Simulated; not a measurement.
**LaSi (CrB type): from the first guess to the electronic structure**

What volume does LaSi (CrB type) take, and is it a metal or an insulator at this level? The pressure is brought towards zero step by step, and the electronic structure follows. The cell was built by placing the elements on the sites of a structure type; the runs don't test whether it is the stable form.

Program: an electronic-structure code. Level of theory: DFT PBEsol, scalar-relativistic, plane waves, PAW. These are calculated values, not measurements.

### Step 1. The starting structure

It takes space group Cmcm (No. 63, orthorhombic). The conventional cell has a = 4.222 Å, b = 11.158 Å, c = 4.160 Å, α = 90.00°, β = 90.00°, γ = 90.00°. La (site symmetry m2m) is surrounded by 7 Si at 3.10 to 3.24 Å. Si (site symmetry m2m) is surrounded by 2 Si at 2.52 Å and 7 La at 3.10 to 3.24 Å.

As a file:

```cif
data_structure
_symmetry_space_group_name_H-M 'Cmcm'
_symmetry_Int_Tables_number 63
_cell_length_a 4.2223
_cell_length_b 11.1575
_cell_length_c 4.1605
_cell_angle_alpha 90.000
_cell_angle_beta 90.000
_cell_angle_gamma 90.000
_cell_volume 196.00
loop_
_atom_site_label
_atom_site_type_symbol
_atom_site_symmetry_multiplicity
_atom_site_Wyckoff_symbol
_atom_site_fract_x
_atom_site_fract_y
_atom_site_fract_z
_atom_site_occupancy
La1 La 4 c 0.00000 0.14525 0.75000 1
Si1 Si 4 c 0.00000 0.43600 0.75000 1
```

### Step 2. Relaxing cell and atoms

input.yaml reads:

```yaml
crystal:
  lattice:
    - [2.1111384672, -5.5787588936, 0.0]
    - [2.1111384672, 5.5787588936, 0.0]
    - [0.0, 0.0, 4.1604640023]
  atoms:
    - { symbol: La, position: [0.85475, 0.14525, 0.25] }
    - { symbol: La, position: [0.14525, 0.85475, 0.75] }
    - { symbol: Si, position: [0.564, 0.436, 0.25] }
    - { symbol: Si, position: [0.436, 0.564, 0.75] }
basis:
  ecutwfc: 420
  ecutrho_ratio: 4
kpoints:
  mp_grid: { grid: [8, 8, 8] }
hamiltonian:
  xc: pbesol
scf:
  occupations: { method: gaussian, width: 0.05 }
output:
  forces: true
  stress: true
  eigenvalues: true
relax:
  f_tol: 0.01
  max_steps: 60
  cell: { stress_tol: 0.04 }
```

The program printed, shortened:

```text
Warning: RAYON_NUM_THREADS=4 ignored (pool sized by the plan → 4); use --threads N
[...]
Pseudopotentials: kind: paw
Pseudopotential: La, paw, valence charge 11, recommended cutoff 420 eV (normal), La.paw
Pseudopotential: Si, paw, valence charge 4, recommended cutoff 420 eV (normal), Si.paw
Functional definition: PBEsol
[...]
Crystal: 4 atoms, lattice volume = 98.000 Å³
Basis set: ecut = 420 eV, 1877 PW (Γ), exchange–correlation on 80×80×60 points (8 copies of the dense FFT grid, shifted against one another)
Bands: 19, of which v1, the nominal top of the filled ones, is band 15 counted from 1 (14 counted from 0)
Symmetry: 8 space group operations
Space group: Cmcm (ITA 63), of the structure as read, at distance tolerance 4.6e-5 Å
k-points: 105 of 512
[...]
SCF iter   1: F=—  HF=-13568.494262 eV  |F-HF|=—  |Δ(HF+E_count)|=         —  Δρ=4.19e-3  dr2=4.84e-2  ethr=1.77e-3  ⟨swp⟩=6.0  Hψ=10859  notcnv=0
[...]
relax step   1: F+E_penalty+E_count = -13568.48398464 eV  Δ(F+E_penalty+E_count) = +0.000e0 eV  max|allowed force component| = 8.806e-2 eV/Å  Δτ_max = 0.0000 Å  P = +0.359 GPa  Ω = 98.000 Å³  (6 SCF iters, dr2 threshold 1.00e-7 eV, accepted)
[...]
relax step   5: F+E_penalty+E_count = -13568.62003074 eV  Δ(F+E_penalty+E_count) = -8.268e-5 eV  max|allowed force component| = 1.316e-3 eV/Å  Δτ_max = 0.0031 Å  P = -0.015 GPa  Ω = 98.954 Å³  energy of the carried Pulay correction = -7.719e-5 eV  (5 SCF iters, dr2 threshold 2.77e-8 eV, accepted)
[...]
SCF converged after 5 iterations
Free energy (F): -13568.620777 eV
[...]
E sigma→0 (E₀):  -13568.618066 eV
Entropy (-TS):   -0.005422 eV (-1.356 meV/atom)
Fermi energy:    11.068679 eV
[...]
--- Forces (eV/Å), atoms counted from 1 ---
  atom   1  La     0.00000000     0.00013543     0.00000000
  atom   2  La     0.00000000    -0.00013543     0.00000000
  atom   3  Si     0.00000000     0.00148158     0.00000000
  atom   4  Si     0.00000000    -0.00148158     0.00000000
[...]
--- Stress (GPa, compression-positive) ---
        0.027627       0.000000       0.000000
        0.000000      -0.001996       0.000000
        0.000000       0.000000      -0.028366
  P = ⅓ Tr σ = -0.0009 GPa (-0.009 kbar)
--- Band table (eV; the first three rows and the last of 105) ---
  k-point 0: bands = ["-21.4022", "-21.2252", "-5.6517", "-5.1908", "-5.0008", "-5.0006", "-4.6607", "-4.5988", "1.2479", "5.3179", "8.8182", "9.0345", "9.2373", "9.5103", "11.6061", "11.7032", "12.4805", "12.5071", "12.5307"]
[...]
--- Relaxed structure (5 steps of the walk, 5 accepted, 1 SCFs on fresh bases) ---
  F+E_penalty+E_count = -13568.62077717 eV   max|allowed force component| = 1.482e-3 eV/Å   (the final SCF, on the basis selected at the relaxed cell)
  cell:  # Å, volume = 98.9535 Å³
    - [2.249790960715018, -5.582434594528829, 0.0]
    - [2.249790960715018, 5.582434594528829, 0.0]
    - [0.0, 0.0, 3.939448092453144]
  atoms:
    - { symbol: La, position: [0.8583416835432915, 0.1416583164567085, 0.24999999999999997] }
    - { symbol: La, position: [0.1416583164567085, 0.8583416835432915, 0.75] }
    - { symbol: Si, position: [0.5675316235501056, 0.4324683764498945, 0.24999999999999997] }
    - { symbol: Si, position: [0.4324683764498945, 0.5675316235501056, 0.75] }
```

Wall time 53 s (4 threads of an Arm CPU, shared host); peak memory 0.55 GiB.

Step by step:

```csv
step,energy from step 1 (meV/atom),largest force component (eV/Å),pressure (GPa),volume (Å³/atom)
1,0.0,0.088,0.36,24.500
2,-31.6,0.082,-0.11,24.815
3,-33.9,0.048,-0.11,24.748
4,-34.0,0.021,0.06,24.727
5,-34.0,0.001,-0.01,24.738
6,-34.2,0.001,0.00,24.738
```

Step 1 is the start. Step 6 repeats the geometry before it on a plane-wave basis chosen anew for the final cell, which shifts the energy by -0.2 meV/atom.

This gives: volume 24.738 Å³/atom, pressure 0.00 GPa, metallic.

### Step 3. The cell, before and after

How the cell compares, before and after:

| cell as typed | before | after | change |
| --- | --- | --- | --- |
| a (Å) | 5.965 | 6.019 | +0.9 % |
| b (Å) | 5.965 | 6.019 | +0.9 % |
| c (Å) | 4.160 | 3.939 | -5.3 % |
| γ (°) | 138.54 | 136.10 | -2.44° |
| volume (Å³/atom) | 24.500 | 24.738 | +1.0 % |
| shortest distance (Å) | 2.523 | 2.481 | -1.7 % |
| space group | Cmcm | Cmcm | same |

### Step 4. A single point with the electronic structure

input.yaml reads:

```yaml
crystal:
  lattice:
    - [2.2497909607, -5.5824345945, 0.0]
    - [2.2497909607, 5.5824345945, 0.0]
    - [0.0, 0.0, 3.9394480925]
  atoms:
    - { symbol: La, position: [0.8583416835, 0.1416583165, 0.25] }
    - { symbol: La, position: [0.1416583165, 0.8583416835, 0.75] }
    - { symbol: Si, position: [0.5675316236, 0.4324683764, 0.25] }
    - { symbol: Si, position: [0.4324683764, 0.5675316236, 0.75] }
basis:
  ecutwfc: 420
  ecutrho_ratio: 4
kpoints:
  mp_grid: { grid: [8, 8, 8] }
  band_path:
    path:
      - [[0.0, 0.0, 0.0], [-0.5, 0.5, 0.0], [-0.29060477, 0.70939523, 0.0]]
      - [[0.29060477, 0.29060477, 0.0], [0.0, 0.0, 0.0], [0.0, 0.0, 0.5], [0.29060477, 0.29060477, 0.5]]
      - [[-0.29060477, 0.70939523, 0.5], [-0.5, 0.5, 0.5], [-0.5, 0.5, 0.0]]
      - [[0.0, 0.0, 0.0], [0.0, 0.5, 0.0], [0.0, 0.5, 0.5], [0.0, 0.0, 0.5], [-0.5, 0.5, 0.5]]
    npoints: 14
hamiltonian:
  xc: pbesol
scf:
  occupations: { method: gaussian, width: 0.05 }
  n_extra_bands: 17
output:
  forces: true
  stress: true
  eigenvalues: true
  populations: true
  hubbard: { sites: [{ species: La, l: f }] }
  dos: { projected: true, de: 0.02, nscf_kmesh: { grid: [12, 12, 12] } }
  bader: false
```

The program printed:

```text
Warning: RAYON_NUM_THREADS=4 ignored (pool sized by the plan → 4); use --threads N
La: projections on atomic orbitals take those of the free atom [Kr 4d10] 4f0 5s2 5p6 5d1 6s2, of charge +0.00 (hamiltonian.pseudopotentials.projection_atoms); the dataset's partial waves leave at most 1.9e-5 of an orbital's norm unspanned inside its sphere
scf.n_extra_bands = 17 over 15 filled bands (N_el = 30.0): the run solves 32 bands
Engine: dft, aarch64-unknown-linux-gnu
Pseudopotentials: kind: paw
Pseudopotential: La, paw, valence charge 11, recommended cutoff 420 eV (normal), La.paw
Pseudopotential: Si, paw, valence charge 4, recommended cutoff 420 eV (normal), Si.paw
Functional definition: PBEsol
  exchange = pbesol_x
  correlation = pbesol_c
Crystal: 4 atoms, lattice volume = 98.954 Å³
Basis set: ecut = 420 eV, 1905 PW (Γ), exchange–correlation on 90×90×54 points (8 copies of the dense FFT grid, shifted against one another)
Bands: 32, of which v1, the nominal top of the filled ones, is band 15 counted from 1 (14 counted from 0)
Symmetry: 8 space group operations
Space group: Cmcm (ITA 63), of the structure as read, at distance tolerance 4.6e-5 Å
k-points: 105 of 512
Non-local potential: La, projectors of the file, l = 0: 3, l = 1: 2, l = 2: 2, l = 3: 3
Non-local potential: Si, projectors of the file, l = 0: 2, l = 1: 2, l = 2: 2
PAW form: soft (Blöchl's): semilocal exchange-correlation on the pseudo side does not see the compensation charge
PAW frozen core: La, regenerated for the run's functional, and the local potential with it (the file was generated under x = pbe(κ = 0.804, μ = 0.2195149727645171), c = pbe(β = 0.06672455060314922))
PAW frozen core: Si, regenerated for the run's functional, and the local potential with it (the file was generated under x = pbe(κ = 0.804, μ = 0.2195149727645171), c = pbe(β = 0.06672455060314922))
PAW one-centre angular grid: La, 590 points (default); XC on 64 Gauss nodes
PAW one-centre angular grid: Si, 110 points (default); XC on 64 Gauss nodes
Initial density: superposition of atomic densities (neutral atoms: chi_scale 0, normalization atom), corrected by the library's trained network
Initial wavefunctions: pseudopotential atomic-orbital guess
Functional: x = pbesol(κ = 0.804, μ = 0.12345679012345678), c = pbesol(β = 0.046)
SCF iter   1: F=—  HF=-13568.627877 eV  |F-HF|=—  |Δ(HF+E_count)|=         —  Δρ=3.89e-3  dr2=3.50e-2  ethr=1.77e-3  ⟨swp⟩=5.4  Hψ=14616  notcnv=0  defer=88
preconditioner: auto → Kerker (q_TF=auto, 2.236 Å⁻¹)  [metal: Δε(μ)=0.010 eV  Ē_g=11.388 eV  σ=0.050 eV  W_gap=0.11  n_scr=24 (ndim 8)  ℏωp=19.0 eV  f_vac=0.000  D(μ)=4.32/eV (n_scr^D=40)]
SCF iter   2: F=—  HF=-13568.622276 eV  |F-HF|=—  |Δ(HF+E_count)|=   5.60e-3  Δρ=2.12e-3  dr2=9.44e-3  ethr=1.17e-4  ⟨swp⟩=1.3  Hψ=4249  notcnv=0  defer=356
SCF iter   3: F=—  HF=-13568.620815 eV  |F-HF|=—  |Δ(HF+E_count)|=   1.46e-3  Δρ=3.94e-4  dr2=2.17e-4  ethr=3.15e-5  ⟨swp⟩=2.0  Hψ=3408  notcnv=0  defer=356
SCF iter   4: F=—  HF=-13568.620777 eV  |F-HF|=—  |Δ(HF+E_count)|=   3.77e-5  Δρ=1.07e-4  dr2=1.30e-5  ethr=7.23e-7  ⟨swp⟩=2.3  Hψ=3671  notcnv=0  defer=356
SCF iter   5: F=—  HF=-13568.620777 eV  |F-HF|=—  |Δ(HF+E_count)|=   1.93e-7  Δρ=2.17e-5  dr2=5.27e-7  ethr=4.34e-8  ⟨swp⟩=2.5  Hψ=3059  notcnv=0  defer=360
SCF iter   6: F=-13568.620777 eV  HF=-13568.620777 eV  |F-HF|=1.86e-9  |Δ(HF+E_count)|=   2.15e-8  Δρ=4.97e-6  dr2=1.45e-8  ethr=3.33e-10  ⟨swp⟩=9.4  Hψ=17590  notcnv=0
SCF 1 converged in 6 iterations: F = -13568.620777 eV  dr2 = 1.45e-8
NSCF: frozen V_eff on 158 k-points
NSCF: frozen V_eff on 301 k-points
SCF converged after 6 iterations
Free energy (F): -13568.620777 eV
Harris-Foulkes:  -13568.620777 eV  (|F-HF|=1.86e-9)
Internal energy: -13568.615355 eV  (E = F + TS)
E sigma→0 (E₀):  -13568.618066 eV
Entropy (-TS):   -0.005422 eV (-1.356 meV/atom)
Fermi energy:    11.068677 eV
--- Per-component energies (eV) ---
  E_band       = -39.795681
  E_kinetic    = 468.153174
  E_local      = -649.988141  (includes V_loc(G=0)·N_el)
  E_nonlocal   = 244.491093
  E_hartree    = 211.271931
  E_xc         = -388.385508
  E_vxc        = -391.157664  (∫ρ·V_xc dr)
  E_paw        = -11654.347073  (= ΣΔE_a)
  E_vpaw       = -133.837493  (= ΣTr[D̂ρ^β])
  E_aug_tail   = 0.000013  (compensation charges beyond the density's cutoff)
  E_ewald      = -1800.212983
  E_core_change = 0.402140  (= ΣΔE_core)
  E_smearing   = -0.005422  (= −TS)
  E_closure    = -0.000000  (closes the sum)
  Σ components = -13568.620777   (vs F -13568.620777, Δ=0.00e0)
--- Forces (eV/Å), atoms counted from 1 ---
  atom   1  La     0.00000000     0.00005510     0.00000000
  atom   2  La     0.00000000    -0.00005510     0.00000000
  atom   3  Si     0.00000000     0.00150457     0.00000000
  atom   4  Si     0.00000000    -0.00150457     0.00000000
  max |Σ_I F_I| component: 0.00e0 eV/Å
--- Stress (GPa, compression-positive) ---
        0.027583       0.000000       0.000000
        0.000000      -0.001956       0.000000
        0.000000       0.000000      -0.028443
  P = ⅓ Tr σ = -0.0009 GPa (-0.009 kbar)
--- Band table (eV; the first three rows and the last of 105) ---
  k-point 0: bands = ["-21.4022", "-21.2252", "-5.6517", "-5.1908", "-5.0008", "-5.0006", "-4.6607", "-4.5988", "1.2479", "5.3179", "8.8182", "9.0345", "9.2373", "9.5103", "11.6061", "11.7032", "12.4805", "12.5071", "12.5307", "12.8709", "12.9417", "12.9706", "13.0582", "13.1148", "13.2747", "13.3572", "13.5150", "13.5369", "13.6390", "13.7768", "13.9090", "14.0314"]
  k-point 1: bands = ["-21.3899", "-21.2261", "-5.6084", "-5.1721", "-5.0769", "-4.9956", "-4.7133", "-4.6896", "1.4225", "5.3820", "8.2903", "8.7508", "9.2284", "10.2408", "11.0164", "11.3565", "12.0978", "12.3399", "12.8067", "12.8830", "12.9329", "13.0832", "13.2169", "13.2229", "13.3347", "13.3597", "13.4481", "13.5210", "13.6682", "13.6897", "14.0158", "14.0240"]
  k-point 2: bands = ["-21.3572", "-21.2313", "-5.4865", "-5.2461", "-5.1231", "-4.9865", "-4.9805", "-4.7778", "1.9095", "5.2986", "7.4538", "8.6084", "9.5938", "9.9893", "10.5380", "10.8988", "11.8994", "12.3912", "12.7302", "12.9362", "13.0958", "13.2617", "13.3091", "13.3110", "13.3956", "13.4096", "13.4599", "13.5086", "13.6091", "13.6522", "14.1221", "14.2513"]
  k-point 104: bands = ["-21.2740", "-21.2740", "-5.7339", "-5.7339", "-5.0162", "-5.0162", "-4.7430", "-4.7430", "3.7135", "3.7135", "8.0149", "8.0149", "9.2015", "9.2015", "10.8132", "10.8132", "11.8524", "11.8524", "11.9003", "11.9003", "13.1013", "13.1013", "13.4876", "13.4876", "13.5191", "13.5191", "13.5319", "13.5319", "13.5954", "13.5954", "13.8566", "13.8566"]
--- Löwdin populations: 4 sites ---
  site symbol       q [e]
     0     La     10.8757
     1     La     10.8757
     2     Si      4.0685
     3     Si      4.0685
  spilling = 0.003718 (of n_electrons = 30.000000)
--- Occupation matrices: 2 shells (Löwdin-built; ε = 2.00e-2, provisional) ---
  La0 f_4F: site group C2v (mm2)
  La0 f_4F -      Tr n = 0.0826  λ = 0.005 0.010 0.010 0.011 0.012 0.015 0.020  [7× z3 0.14 A1(0.29)]
  La1 f_4F: site group C2v (mm2)
  La1 f_4F -      Tr n = 0.0826  λ = 0.005 0.010 0.010 0.011 0.012 0.015 0.020  [7× z3 0.14 A1(0.29)]
  Tr n, λ and their labels are of the run-group-symmetrised matrices; stabiliser: 16 of 16 elements of G0×{1,Θ} (closed), max defect 1.6e-17 at τ = 4.2e-3
```

It took 28 s on 4 threads of an Arm CPU, shared host; peak memory 0.8 GiB.

In short: volume 24.738 Å³/atom, pressure 0.00 GPa, no gap.

Band energies at the corners of the path (eV from the Fermi level), the three nearest on each side:

```csv
point,filled,empty
Γ,-2.03 -1.83 -1.56,0.54 0.64 1.41
Y,-2.03 -1.15 -1.04,0.71 1.26 1.62
C0,-2.57 -2.08 -1.65,0.22 0.63 0.71
Σ0,-2.57 -2.08 -1.65,0.22 0.63 0.71
Z,-2.37 -0.48 -0.48,1.75 1.75 1.80
A0,-3.09 -1.44 -1.44,0.32 0.32 1.32
E0,-3.09 -1.44 -1.44,0.32 0.32 1.32
T,-1.87 -0.26 -0.26,0.78 0.78 0.83
S,-2.55 -2.22 -1.64,0.37 0.54 0.84
R,-2.86 -1.60 -1.60,0.28 0.28 1.71
```

Bands that cross the Fermi level on the path (counted from 0), with the number of crossings: 14: 12, 15: 7.

States per cell in windows of 1 eV (zero at the Fermi level), total and by projection:

```csv
from,to,total,La 4f,La 5d,Si 3p,Si 3s
-7,-6,0.54,0.01,0.11,0.11,0.29
-6,-5,1.00,0.01,0.20,0.19,0.49
-5,-4,0.16,0.00,0.02,0.04,0.07
-4,-3,1.36,0.02,0.28,0.79,0.05
-3,-2,2.89,0.06,0.79,1.72,0.06
-2,-1,3.48,0.11,1.38,1.65,0.07
-1,0,2.14,0.09,1.44,0.39,0.04
0,1,3.12,0.47,1.87,0.47,0.07
1,2,7.18,4.67,1.61,0.41,0.09
```

Below -7 eV the file holds 2.3 more states, down to its end at -10 eV.

### Step 5. What came out

| quantity | value |
| --- | --- |
| space group | Cmcm (No. 63) |
| conventional cell | a = 4.500 Å, b = 11.165 Å, c = 3.939 Å, α = 90.00°, β = 90.00°, γ = 90.00° |
| volume | 24.738 Å³/atom |
| pressure | 0.00 GPa |
| gap | none (metal) |
| states at the Fermi level | 2.9 per eV per cell |

In words: Over the one relaxation shown the cell moved from 24.50 to 24.74 Å³/atom, a change of +1.0 %, where the pressure is zero within 0.01 GPa. There is no gap at this level of theory; the largest share of the states at the Fermi level is La 5d (71 % of the projected weight).
